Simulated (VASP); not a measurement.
Set up this calculation in VASP 6.6.1, as the native input.

| Item | Value |
| --- | --- |
| Task | dielectric tensor |
| Functional | PBE |
| Potentials or basis | VASP PAW PBE potentials, release 64 (Ga_d, P) |
| Cutoff | 520 eV |
| k mesh | 12 × 12 × 12 |
| Occupations | gaussian, width 0.02 eV |
| Spin | no spin polarisation |
| Further INCAR settings | ALGO = Fast; EDIFF = 1e-08 |

The structure of GaP lies in POSCAR:

```
GaP                                     
1.0
    0.0136262500      2.7252500000      2.7252500000
    2.7252500000      0.0136262500      2.7252500000
    2.7388762500      2.7388762500      0.0000000000
  Ga              P             
     1     1
Direct
     0.0006872901901660    0.0006872901901660    0.9993127098098340
     0.2493127098098340    0.2493127098098340    0.2506872901901660
```

The cell was built by a generator and needn't be a form met in nature.

These files were run (other wordings do the same):

INCAR

```
SYSTEM = GaP
ALGO     = Fast           ! electronic algorithm
EDIFF    = 1E-8           ! SCF threshold, eV
ENCUT    = 520            ! plane-wave cutoff, eV
GGA      = PE             ! functional
ISIF     = 2              ! what is computed and relaxed
ISMEAR   = 0              ! smearing method
LASPH    = .TRUE.         ! aspherical terms in the spheres
LCHARG   = .FALSE.        ! write CHGCAR
LEPSILON = .TRUE.         ! dielectric tensor by DFPT
LREAL    = .FALSE.        ! projectors in reciprocal space
LWAVE    = .FALSE.        ! write WAVECAR
NELM     = 60             ! most SCF steps
PREC     = Accurate       ! precision mode
SIGMA    = 0.02           ! smearing width, eV
```

KPOINTS

```
k-points
0
G
  12 12 12
  0 0 0
```

Potentials or basis: VASP PAW PBE potentials, release 64 (Ga_d, P).

Command:

```bash
$ cat potpaw_PBE.64/Ga_d/POTCAR potpaw_PBE.64/P/POTCAR > POTCAR
$ mpirun -np 1 vasp_std > vasp.out
```

It gave:

The band gap on the k mesh is 1.54 eV, indirect (least direct gap 1.78 eV), the electronic dielectric tensor (diagonal) is 10.47 and the born charges (mean of the diagonal) is Ga +2.17; P -2.17 e.

Wall time 47 min on 1 thread of Intel(R) Xeon(R) Platinum 8488C (Sapphire Rapids) (shared host), peak memory 1.1 GiB.
